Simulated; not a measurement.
Level of theory: DFT PBE, scalar-relativistic, plane waves, PAW. All cells share a 420 eV cutoff and Γ-centred k meshes spaced about 0.3 Å⁻¹ or finer (0.25 for metals, 2π included). No spin polarisation.

Temperature and zero-point effects are left out.

Two relaxed structures of GaSb3:

A.

Space group Pmmm (No. 47). a = 3.142 Å, b = 4.282 Å, c = 8.125 Å, α = 90.00°, β = 90.00°, γ = 90.00°
| atom | site | symmetry | x | y | z |
| --- | --- | --- | --- | --- | --- |
| Ga | 1e | mmm | 0.0000 | 0.5000 | 0.0000 |
| Sb | 1h | mmm | 0.5000 | 0.5000 | 0.5000 |
| Sb | 2s | mm2 | 0.5000 | 0.0000 | 0.2230 |

B.

Space group P6_3/m (No. 176). a = 6.529 Å, b = 6.529 Å, c = 5.688 Å, α = 90.00°, β = 90.00°, γ = 120.00°
```
atom  site  symmetry       x       y       z
  Ga    2c      -6.. 0.3333  0.6667  0.2500
  Sb    6h       m.. 0.8951  0.2218  0.2500
```

Question: Which form is favoured at zero pressure, and by what margin per atom?

Answer: A is lower, by 100 meV/atom. A has space group Pmmm (No. 47), 27.3 Å³/atom and no gap on its mesh; B has Ga and Sb ordered on hcp sites, space group P6_3/m (No. 176), 26.2 Å³/atom and no gap. Counting Sb atoms around Ga (those within 1.25 times the shortest such distance or 1.15 times the sum of covalent radii, 1.27 where that leaves under three; a plus sign parts nearer from farther groups; the shortest distance is added where it exceeds 1.18 times the sum of covalent radii), A has Ga 8 from 3.2 Å and B has Ga 3+6. The lower one is the more open, so pressure narrows the difference. Even the lower one lies +0.09 eV/atom against the reference forms of the elements (uncorrected), so neither is stable at this level. In A, around Ga lie 2 Ga at 3.14 Å and 8 Sb at 3.21 Å; Sb on a site of symmetry mmm is surrounded by 6 Sb at 3.11–3.14 Å; Sb on a site of symmetry mm2 has 4 Sb at 3.11–3.14 Å, 4 Ga at 3.21 Å and 1 Sb at 3.62 Å. In B, around Ga lie 3 Sb at 2.88 Å, 6 Sb at 3.45 Å and 3 Sb at 3.65 Å; Sb is surrounded by 1 Ga at 2.88 Å, 8 Sb at 3.27–3.41 Å, 2 Ga at 3.45 Å and 1 Ga at 3.65 Å. Both come from trial cells of a structure search, whose lowest cell (Im-3m, 27.5 Å³/atom) lies 21 meV/atom below the lower of the two.

These runs have no spin–orbit coupling, which can matter for Sb. Cells relaxed within their symmetry can be saddle points. Some types were kept out of the candidates beforehand, so the set may lack a known form.

Timing: 3 of the runs behind this (PBE cell relaxation; inputs of 4 to 8 atoms) took 26 s to 3.8 min of wall time each, on one thread of Arm Neoverse V2. Launch command: `dft run input.yaml --threads 1 --pin off --max-ram 2560MiB --backend cpu --events-out ev --progress --plain --runs-dir out`. The hosts were shared, and the program was a development build.
